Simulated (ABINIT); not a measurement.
Here is an ABINIT 10.8.3 (patched build) calculation.

Contents of run.abi:

```
# Pseudopotentials
pp_dirpath "./"
pseudos "Al.upf, Cl.upf"

# Structure
acell 4.0285779118 4.0285779118 4.0285779118 Angstrom
rprim
     0.0000000000     0.7071067812     0.7071067812
     0.7071067812     0.0000000000     0.7071067812
     0.7071067812     0.7071067812     0.0000000000
ntypat 2
znucl 13 17
natom 2
typat 1 2
chkprim 0
chksymtnons 0
tolsym 1.0e-6
xred
            1/2            1/2            1/2
            0.0            0.0            0.0

# Plane-wave basis
ecut 28.0
ecutsm 0.5

# k points
kptopt 1
ngkpt 6 6 6
nshiftk 1
shiftk 0.0 0.0 0.0

# Exchange and correlation
ixc 7

# Bands and occupations
nband 9
occopt 3
tsmear 0.00183747

# SCF cycle
nstep 80
tolvrs 1.0e-12

# Output
iomode 3
prteig 0
prtebands 0
prtwf 0
prtden 0

# Relaxation
ionmov 2
optcell 2
ntime 50
tolmxf 2.0e-5
dilatmx 1.08
```

Potentials or basis: PseudoDojo NC SR LDA v0.4.1 standard.

Launch:

```console
$ abinit run.abi > log 2>&1
```

Task: What does it give for the band gap on the k mesh?

Result: 0.21 eV, direct.

Task: Predict the space group after relaxing (to 0.05 Å).

Result: Fm-3m (No. 225).

Task: What does it give for the relaxed volume?

Result: 24.74 Å³/atom.

Step by step:
```csv
step,energy change (eV),largest force (eV/Å),pressure (GPa),volume (Å³)
1,0.0000,0.0000,2.13,46.23
2,-0.0038,0.0000,1.89,46.53
3,-0.0199,0.0000,0.16,49.17
4,-0.0200,0.0000,0.02,49.44
5,-0.0200,0.0000,0.00,49.48
```

A k mesh can miss the band edges. Expect the measured gap to be larger: semilocal functionals such as LDA lack the derivative discontinuity.

The LDA cell relaxation behind this (2 atoms in its input) took 55 s on one thread of Arm Neoverse V1. The host was shared with other jobs.
